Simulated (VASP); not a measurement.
Input of a VASP 6.6.1 run:

Contents of INCAR:

```
SYSTEM = RbCl
ALGO = Normal
DIPOL = 0.5 0.5 0.294
EDIFF = 1E-7
ENCUT = 520
GGA = PE
IDIPOL = 3
ISIF = 2
ISMEAR = 0
LASPH = .TRUE.
LCHARG = .FALSE.
LDIPOL = .TRUE.
LREAL = .FALSE.
LWAVE = .FALSE.
NBANDS = 15
NELM = 100
PREC = Accurate
SIGMA = 0.02
```

Contents of KPOINTS:

```
k-points
0
G
  6 6 1
  0 0 0
```

File POSCAR:

```
RbCl
1.0
    4.5649751949      0.0000000000      0.0000000000
    0.0000000000      4.5649751949      0.0000000000
    0.0000000000      0.0000000000     23.8000000000
Rb Cl
1 1
Direct
    0.0000000000      0.0000000000      0.2941176471
    0.5000000000      0.5000000000      0.2941176471
```

Potentials or basis: VASP PAW PBE potentials, release 64 (Rb_sv, Cl).

The run is started by

```bash
$ cat potpaw_PBE.64/Rb_sv/POTCAR potpaw_PBE.64/Cl/POTCAR > POTCAR
$ mpirun -np 1 vasp_std > vasp.out
```

Task: Predict the band gap on the k mesh.

Result: 4.59 eV, direct.

Timing: the PBE single point behind this (2 atoms in its input) took 67 s of wall time on one MPI rank of Intel Xeon 6975P-C (Granite Rapids). The host was shared, so the time is rough.
